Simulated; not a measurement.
All numbers below come from an electronic-structure code, DFT PBE, scalar-relativistic, plane waves, PAW. Settings: cutoff 420 eV, Γ-centred meshes spaced at most about 0.3 Å⁻¹, and about 0.25 Å⁻¹ or finer for metals (2π included), Gaussian smearing. No spin polarisation.

Each guess is relaxed in cell and atoms at zero pressure, on a coarse mesh first where it starts far from rest and then on a converged one. The steps can't lower the symmetry of the start, but it can rise. Energies are static (0 K, no zero-point motion).

Two unrelaxed guesses for Si5P:

A.

```cif
data_structure
_symmetry_space_group_name_H-M 'F-43m'
_symmetry_Int_Tables_number 216
_cell_length_a 7.3795
_cell_length_b 7.3795
_cell_length_c 7.3795
_cell_angle_alpha 90.000
_cell_angle_beta 90.000
_cell_angle_gamma 90.000
_cell_volume 401.86
loop_
_atom_site_label
_atom_site_type_symbol
_atom_site_symmetry_multiplicity
_atom_site_Wyckoff_symbol
_atom_site_fract_x
_atom_site_fract_y
_atom_site_fract_z
_atom_site_occupancy
Si1 Si 16 e 0.37576 0.37576 0.12424 1
Si2 Si 4 b 0.50000 0.00000 0.00000 1
P1 P 4 d 0.25000 0.25000 0.75000 1
```

B.

```cif
data_structure
_symmetry_space_group_name_H-M 'P-6m2'
_symmetry_Int_Tables_number 187
_cell_length_a 3.1803
_cell_length_b 3.1803
_cell_length_c 11.2854
_cell_angle_alpha 90.000
_cell_angle_beta 90.000
_cell_angle_gamma 120.000
_cell_volume 98.85
loop_
_atom_site_label
_atom_site_type_symbol
_atom_site_symmetry_multiplicity
_atom_site_Wyckoff_symbol
_atom_site_fract_x
_atom_site_fract_y
_atom_site_fract_z
_atom_site_occupancy
Si1 Si 2 i 0.66667 0.33333 0.82633 1
Si2 Si 1 a 0.00000 0.00000 0.00000 1
Si3 Si 2 g 0.00000 0.00000 0.34852 1
P1 P 1 f 0.66667 0.33333 0.50000 1
```

Question: Where do they end, and which end is lower?

Answer: B ends lower, by 0.33 eV/atom. A: F-43m at 16.7 Å³/atom → F-43m at 15.3 Å³/atom; B: P-6m2 at 16.5 Å³/atom → P-6m2 at 16.0 Å³/atom. Counting Si atoms around P (those within 1.25 times the shortest such distance or 1.15 times the sum of covalent radii, 1.27 where that leaves under three; the shortest distance is added where it exceeds 1.18 times the sum of covalent radii), the end of A has P 16 from 3.0 Å and the end of B has P 6. The end of A holds Si–Si bonds in all directions (shortest 2.53 Å); the end of B holds Si–Si nets (shortest 2.49 Å). End of A. Conventional cell: a = 7.159 Å. Si on a site of symmetry -43m has 12 Si at 2.97 Å and 4 P at 3.10 Å; Si on a site of symmetry 3m is surrounded by 6 Si at 2.53 Å, 3 P at 2.97 Å and 3 Si at 2.97 Å; P is surrounded by 16 Si at 2.97–3.10 Å. End of B. Conventional cell: a = 3.409 Å, c = 9.528 Å. Si on a site of symmetry 3m is surrounded by 6 Si at 2.49–2.58 Å; Si on a site of symmetry -6m2 has 6 Si at 2.49 Å; P is surrounded by 6 Si at 2.52 Å; 1 more site not described.

Ends held by symmetry can be saddle points. Neither end is the lowest form computed: that has space group Amm2 (No. 38) and lies 219 meV/atom below the better end. Even the lowest of the cells shown lies +0.35 eV/atom against the elements. Some structure types and database cells were kept out of the candidates from the start, so a known form may be missing.
